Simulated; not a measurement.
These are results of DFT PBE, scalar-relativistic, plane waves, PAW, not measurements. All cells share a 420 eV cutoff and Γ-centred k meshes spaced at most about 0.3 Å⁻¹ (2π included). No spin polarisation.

Each guess is relaxed in cell and atoms at zero pressure, on a coarse mesh first where it starts far from rest and then on a converged one. The steps can't lower the symmetry of the start, but it can rise. Energies are static (0 K, no zero-point motion).

Two unrelaxed guesses for ZnCd2Te3:

A.

```yaml
crystal:
  lattice:
    - [4.27685, 0.00000, 0.00000]
    - [-2.13842, 3.70386, 0.00000]
    - [0.00000, 0.00000, 21.00363]
  atoms:
    - { symbol: Zn, position: [0.33333, 0.66667, 0.33333] }
    - { symbol: Zn, position: [0.66667, 0.33333, 0.83333] }
    - { symbol: Cd, position: [0.33333, 0.66667, 0.00000] }
    - { symbol: Cd, position: [0.33333, 0.66667, 0.66667] }
    - { symbol: Cd, position: [0.66667, 0.33333, 0.16667] }
    - { symbol: Cd, position: [0.66667, 0.33333, 0.50000] }
    - { symbol: Te, position: [0.33333, 0.66667, 0.12833] }
    - { symbol: Te, position: [0.33333, 0.66667, 0.46167] }
    - { symbol: Te, position: [0.33333, 0.66667, 0.79500] }
    - { symbol: Te, position: [0.66667, 0.33333, 0.29500] }
    - { symbol: Te, position: [0.66667, 0.33333, 0.62833] }
    - { symbol: Te, position: [0.66667, 0.33333, 0.96167] }
```

B.

```yaml
crystal:
  lattice:
    - [4.28035, 0.00000, 0.00000]
    - [-2.14017, 3.70689, 0.00000]
    - [0.00000, 0.00000, 10.48466]
  atoms:
    - { symbol: Zn, position: [0.33333, 0.66667, 0.66667] }
    - { symbol: Cd, position: [0.00000, 0.00000, 0.00000] }
    - { symbol: Cd, position: [0.66667, 0.33333, 0.33333] }
    - { symbol: Te, position: [0.66667, 0.33333, 0.08333] }
    - { symbol: Te, position: [0.33333, 0.66667, 0.41667] }
    - { symbol: Te, position: [0.00000, 0.00000, 0.75000] }
```

Question: Where do they end, and which end is lower?

Answer: B ends lower, by 5 meV/atom. A: P6_3mc at 27.7 Å³/atom → P6_3mc at 34.0 Å³/atom; B: P3m1 at 27.7 Å³/atom → P3m1 at 34.0 Å³/atom. Counting Te atoms around Cd and Zn (those within 1.25 times the shortest such distance or 1.15 times the sum of covalent radii), the end of A and the end of B both have Zn 4, Cd 4. End of A. Conventional cell: a = 4.565 Å, c = 22.606 Å. Zn is surrounded by 4 Te at 2.69–2.76 Å; Cd on its first site is surrounded by 4 Te at 2.84–2.85 Å; Te on its first site has 4 Cd at 2.84–2.85 Å; 3 more sites not described. End of B. Conventional cell: a = 4.571 Å, c = 11.257 Å. Zn is surrounded by 4 Te at 2.68–2.76 Å; Cd on its first site has 4 Te at 2.84–2.86 Å; Te on its first site is surrounded by 4 Cd at 2.84–2.85 Å; 3 more sites not described.

Ends held by symmetry can be saddle points. These runs have no spin–orbit coupling, which can matter for Te.
